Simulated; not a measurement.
# NiTe2: the cost of one run

Program: an electronic-structure code. Level of theory: DFT PBE+U (U_eff = 4 eV on Ni d), plane waves, PAW. These are calculated values, not measurements.

## (1) The system as given

The structure is trigonal, space group R-3m (No. 166). Conventional cell: a = 3.894 Å, b = 3.894 Å, c = 17.658 Å, α = 90.00°, β = 90.00°, γ = 120.00°. Ni (site symmetry -3m) has 6 Te at 2.67 Å in its first shell of neighbours. Around Te (site symmetry 3m) lie 3 Ni at 2.67 Å.

As a file:

```cif
data_structure
_symmetry_space_group_name_H-M 'R-3m:H'
_symmetry_Int_Tables_number 166
_cell_length_a 3.8936
_cell_length_b 3.8936
_cell_length_c 17.6576
_cell_angle_alpha 90.000
_cell_angle_beta 90.000
_cell_angle_gamma 120.000
_cell_volume 231.82
loop_
_atom_site_label
_atom_site_type_symbol
_atom_site_symmetry_multiplicity
_atom_site_Wyckoff_symbol
_atom_site_fract_x
_atom_site_fract_y
_atom_site_fract_z
_atom_site_occupancy
Ni1 Ni 3 a 0.00000 0.00000 0.00000 1
Te1 Te 6 c 0.00000 0.00000 0.25200 1
```

Magnetic order typed: ferromagnetic.

An earlier series on this cell reached its lowest free state from «random orbitals: fully mixed, first filling», perhaps among other starts.

## (2) Random orbitals: single harmonics, second filling

Contents of input.yaml:

```yaml
crystal:
  lattice:
    - [1.94678484, 1.12397675, 5.88586378]
    - [-1.94678484, 1.12397675, 5.88586378]
    - [0.0, -2.2479535, 5.88586378]
  atoms:
    - { symbol: Ni, position: [0.0, 0.0, 0.0], spin: 0.3 }
    - { symbol: Te, position: [0.252, 0.252, 0.252] }
    - { symbol: Te, position: [0.748, 0.748, 0.748] }
basis:
  ecutwfc: 420
  ecutrho_ratio: 4
kpoints:
  mp_grid: { grid: [6, 6, 6] }
hamiltonian:
  xc: pbe
  hubbard:
    sites:
      - { site: 0, l: d, u_eff: 4.0, starting_ns: [{ spin: up, occupation_matrix: s0up }, { spin: down, occupation_matrix: s0down }] }
    occupation_matrices:
      s0up:
        matrix:
          - [0.97, 0.0, 0.0, 0.0, 0.0]
          - [0.0, 0.02, 0.0, 0.0, 0.0]
          - [0.0, 0.0, 0.02, 0.0, 0.0]
          - [0.0, 0.0, 0.0, 0.97, 0.0]
          - [0.0, 0.0, 0.0, 0.0, 0.97]
      s0down:
        matrix:
          - [0.97, 0.0, 0.0, 0.0, 0.0]
          - [0.0, 0.97, 0.0, 0.0, 0.0]
          - [0.0, 0.0, 0.97, 0.0, 0.0]
          - [0.0, 0.0, 0.0, 0.02, 0.0]
          - [0.0, 0.0, 0.0, 0.0, 0.02]
    ns_hold: { iters: 5 }
scf:
  occupations: { method: gaussian, width: 0.05 }
  lower_state_search: "off"
  max_iter: 150
output:
  forces: true
  stress: true
  eigenvalues: true
  populations: true
  hubbard: { sites: [{ site: 0, l: d }] }
magnetization:
  spin_polarized: true
```

The typed matrices put 0.97 on the chosen orbitals and 0.02 on the others, and are held for 5 cycles.

On the command line:

```
$ dft run input.yaml --threads 2 --pin off --max-ram 3072MiB --backend cpu --events-out ev --progress --plain --runs-dir out
```

What time and memory should one allow on 2 threads of Arm Neoverse N1, shared host?

About 24 s, with a peak of 0.47 GiB.
